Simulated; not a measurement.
The calculation used an electronic-structure code, DFT PBE, scalar-relativistic, plane waves, PAW. Settings: cutoff 420 eV, Γ-centred meshes spaced at most about 0.3 Å⁻¹, and about 0.25 Å⁻¹ or finer for metals (2π included), Gaussian smearing. No spin polarisation.

Each guess is relaxed in cell and atoms at zero pressure, on a coarse mesh first where it starts far from rest and then on a converged one. The steps can't lower the symmetry of the start, but it can rise. Energies are static (0 K, no zero-point motion).

Two unrelaxed guesses for Sn2TeO2:

A.

```
CELL_PARAMETERS angstrom
4.35637 0.00000 0.00000
-2.17818 3.77273 0.00000
0.00000 0.00000 7.87208
ATOMIC_POSITIONS crystal
Sn 0.00000 0.00000 0.64802
Sn 0.00000 0.00000 0.35198
Te 0.66667 0.33333 0.00000
O 0.00000 0.00000 0.00000
O 0.33333 0.66667 0.00000
```

B.

```
CELL_PARAMETERS angstrom
3.35798 -4.37408 0.00000
3.35798 4.37408 0.00000
0.00000 0.00000 4.33067
ATOMIC_POSITIONS crystal
Sn 0.64309 0.35691 0.50000
Sn 0.35691 0.64309 0.50000
Te 0.00000 0.00000 0.50000
O 0.00000 0.00000 0.00000
O 0.50000 0.50000 0.00000
```

Question: Which guess leads to the lower structure, and by how much?

Answer: B ends lower, by 0.31 eV/atom. A: P-6m2 at 25.9 Å³/atom → P-6m2 at 22.7 Å³/atom; B: Cmmm at 25.4 Å³/atom → Cmmm at 23.9 Å³/atom. Counting O or Te atoms around Sn (for each partner element, those within 1.25 times its shortest distance or 1.15 times the sum of covalent radii, where it is the nearest in units of that sum or under 1.3; the shortest distance is added where it is long for a bond), the end of A has Sn 4 and the end of B has Sn 5 from 2.5 Å. End of A. Conventional cell: a = 4.127 Å, c = 7.698 Å. Sn has 1 O at 2.25 Å, 1 Sn at 3.20 Å, 3 O at 3.28 Å and 3 Te at 3.28 Å; Te has 6 O at 2.38 Å; O on its first site has 2 Sn at 2.25 Å, 3 O at 2.38 Å and 3 Te at 2.38 Å; 1 more site not described. End of B. Conventional cell: a = 6.081 Å, b = 9.922 Å, c = 3.962 Å. Sn is surrounded by 2 O at 2.45 Å, 1 Sn at 2.90 Å and 3 Te at 3.37–3.51 Å; Te is surrounded by 2 O at 1.98 Å; O on its first site has 2 Te at 1.98 Å; 1 more site not described.

Ends held by symmetry can be saddle points. Neither end is the lowest form computed: that has space group I4/mmm (No. 139) and lies 0.62 eV/atom below the better end. These runs have no spin–orbit coupling, which can matter for Te. Some structure types and database cells were kept out of the candidates from the start, so a known form may be missing.
